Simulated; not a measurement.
input.yaml

```yaml
crystal:
  lattice:
    - [0.0, 2.6480945747, 2.6480945747]
    - [2.6480945747, 0.0, 2.6480945747]
    - [2.6480945747, 2.6480945747, 0.0]
  atoms:
    - { symbol: Si, position: [0.5, 0.5, 0.5] }
    - { symbol: Si, position: [0.75, 0.75, 0.75] }
hamiltonian:
  xc: r2scan
  pseudopotentials:
    kind: paw
    paw:
      Si: "pseudopotentials/Si.paw"
basis:
  ecutwfc: 500
  fft_grid_basis: typed
kpoints:
  mp_grid: { grid: [9, 9, 9], shift: [0, 0, 0] }
magnetization:
  spin_polarized: false
scf:
  occupations: { method: fermi_dirac, width: 0.05 }
output:
  stress: true
```

and its output:

```
Engine: dft, x86_64-unknown-linux-gnu
Pseudopotentials: kind: paw
Pseudopotential: Si, paw, valence charge 4, recommended cutoff 500 eV (meta_gga) 
Functional definition: r2SCAN
  parameter k0 = 0.174
  parameter k1 = 0.065
  parameter a1 = 4.9479
  exchange = r2scan_x(k0 = k0, k1 = k1, a1 = a1)
  correlation = r2scan_c
Crystal: 2 atoms, lattice volume = 37.139 Å³
Basis set: ecut = 500 eV, 941 PW (Γ), exchange–correlation on 120×120×120 points (64 copies of the dense FFT grid, shifted against one another)
Bands: 8, of which v1, the nominal top of the filled ones, is band 4 counted from 1 (3 counted from 0)
Symmetry: 48 space group operations
Space group: Fd-3m (ITA 227), of the structure as read, at distance tolerance 3.3e-5 Å
k-points: 35 of 729
Non-local potential: Si, projectors of the file, l = 0: 2, l = 1: 2, l = 2: 2
PAW form: soft (Blöchl's): semilocal exchange-correlation on the pseudo side does not see the compensation charge
PAW frozen core: Si, regenerated for the run's functional (the file was generated under x = pbe(κ = 0.804, μ = 0.2195149727645171), c = pbe(β = 0.06672455060314922))
PAW one-centre angular grid: Si, 302 points (default); XC on 160 Gauss nodes
Initial density: superposition of atomic densities (neutral atoms: chi_scale 0, normalization atom), corrected by the library's trained network
Initial wavefunctions: pseudopotential atomic-orbital guess
Functional: x = r2scan, c = r2scan; τ floored in thin density (d = 2e-4 eV/Å³)
SCF iter   1: F=—  HF=-1278.022793 eV  |F-HF|=—  |Δ(HF+E_count)|=         —  Δρ=3.61e-3  dr2=2.88e-3  dr2_τ=1.64e-2  ethr=1.77e-3  ⟨swp⟩=5.9  Hψ=2579  notcnv=0
SCF iter   2: F=—  HF=-1278.043224 eV  |F-HF|=—  |Δ(HF+E_count)|=   2.04e-2  Δρ=2.18e-3  dr2=1.08e-3  dr2_τ=6.84e-6  ethr=3.59e-5  ⟨swp⟩=2.0  Hψ=840  notcnv=0
SCF iter   3: F=—  HF=-1278.043242 eV  |F-HF|=—  |Δ(HF+E_count)|=   1.85e-5  Δρ=5.65e-4  dr2=7.00e-5  dr2_τ=1.36e-6  ethr=1.35e-5  ⟨swp⟩=1.0  Hψ=280  notcnv=0
SCF iter   4: F=—  HF=-1278.043265 eV  |F-HF|=—  |Δ(HF+E_count)|=   2.25e-5  Δρ=1.52e-4  dr2=4.62e-6  dr2_τ=3.52e-8  ethr=8.75e-7  ⟨swp⟩=1.5  Hψ=333  notcnv=0
SCF iter   5: F=—  HF=-1278.043267 eV  |F-HF|=—  |Δ(HF+E_count)|=   2.24e-6  Δρ=4.31e-5  dr2=3.56e-7  dr2_τ=3.66e-9  ethr=5.78e-8  ⟨swp⟩=1.0  Hψ=282  notcnv=0
SCF iter   6: F=-1278.043267 eV  HF=-1278.043267 eV  |F-HF|=2.23e-9  |Δ(HF+E_count)|=   2.78e-7  Δρ=4.06e-6  dr2=2.81e-9  dr2_τ=1.22e-11  ethr=1.25e-9  ⟨swp⟩=4.8  Hψ=895  notcnv=0
SCF 1 converged in 6 iterations: F = -1278.043267 eV  dr2 = 2.81e-9
SCF converged after 6 iterations
Free energy (F): -1278.043267 eV
Harris-Foulkes:  -1278.043267 eV  (|F-HF|=2.23e-9)
Internal energy: -1278.043249 eV  (E = F + TS)
E sigma→0 (E₀):  -1278.043258 eV
Entropy (-TS):   -0.000018 eV (-0.009 meV/atom)
Fermi energy:    7.275307 eV
--- Per-component energies (eV) ---
  E_band       = 11.578345
  E_kinetic    = 83.736871
  E_local      = -48.940339  (includes V_loc(G=0)·N_el)
  E_nonlocal   = 51.266379
  E_hartree    = 14.056609
  E_xc         = -104.336851
  E_vxc        = -101.281827  (∫ρ·V_xc dr)
  E_paw        = -1039.337074  (= ΣΔE_a)
  E_vpaw       = -5.266292  (= ΣTr[D̂ρ^β])
  E_aug_tail   = 0.000009  (compensation charges beyond the density's cutoff)
  E_vtau       = 3.950289  (kinetic-family band-sum trace: ∫τ·v_τ [+ j·A + Jᵃ·Aᵃ] dr)
  E_ewald      = -234.335987
  E_core_change = -0.152866  (= ΣΔE_core)
  E_smearing   = -0.000018  (= −TS)
  E_closure    = -0.000000  (closes the sum)
  Σ components = -1278.043267   (vs F -1278.043267, Δ=0.00e0)
--- Stress (GPa, compression-positive) ---
        9.529904      -0.000000       0.000000
        0.000000       9.529904       0.000000
       -0.000000       0.000000       9.529904
  P = ⅓ Tr σ = 9.5299 GPa (95.299 kbar)
```

The r2SCAN equation of state behind this (2 atoms in its input) needed 3.7 s (wall time) on one thread (processor not recorded). The program was a development build.
